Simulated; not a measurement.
# Kick test of a cell of MgF2

The cell was relaxed from a distorted copy of a database structure.

All numbers below come from an electronic-structure code, DFT PBE, scalar-relativistic, plane waves, PAW. Cutoff 420 eV; k points 6×6×8 on the computed 6-atom cell (Γ-centred); Gaussian smearing, width 0.02 eV; no spin polarisation.

The cell below (6 atoms, space group P4_2/mnm (No. 136)) is relaxed within its symmetry.

```yaml
crystal:
  lattice:
    - [4.69802, 0.00000, 0.00000]
    - [0.00000, 4.69802, 0.00000]
    - [0.00000, 0.00000, 3.09291]
  atoms:
    - { symbol: Mg, position: [0.50000, 0.50000, 0.00000] }
    - { symbol: Mg, position: [0.00000, 0.00000, 0.50000] }
    - { symbol: F, position: [0.69644, 0.69644, 0.50000] }
    - { symbol: F, position: [0.80356, 0.19644, 0.00000] }
    - { symbol: F, position: [0.30356, 0.30356, 0.50000] }
    - { symbol: F, position: [0.19644, 0.80356, 0.00000] }
```

For the test a repeat of it with 12 atoms (edges 4.70, 4.70, 6.19 Å) was strained at random (σ = 1.5 % a component), the atoms were moved at random (σ = 0.10 Å), and all was relaxed again on a coarse 4×4×2 mesh (in the run’s order of axes) with 0.10 eV smearing, with no symmetry imposed.

Problem. What happens?

Solution. It returns, within 1 meV/atom of the unmoved cell on that mesh and with the same symmetry when read at 0.1 Å. No instability shows in this cell; modes of other wave vectors, which need another repeat, aren't tested.

Wall times, where recorded: PBE single point (12 atoms), 4 s; PBE cell relaxation (2 runs, 6 to 12 atoms), 25 to 90 s each. They ran on one thread of Intel Xeon at 2.7 GHz. Launch command: `dft run input.yaml --threads 1 --pin off --max-ram 2560MiB --backend cpu --events-out ev --progress --plain --runs-dir out`. Each time covers all that its run computed. The hosts were shared with other jobs. The program was a development build.
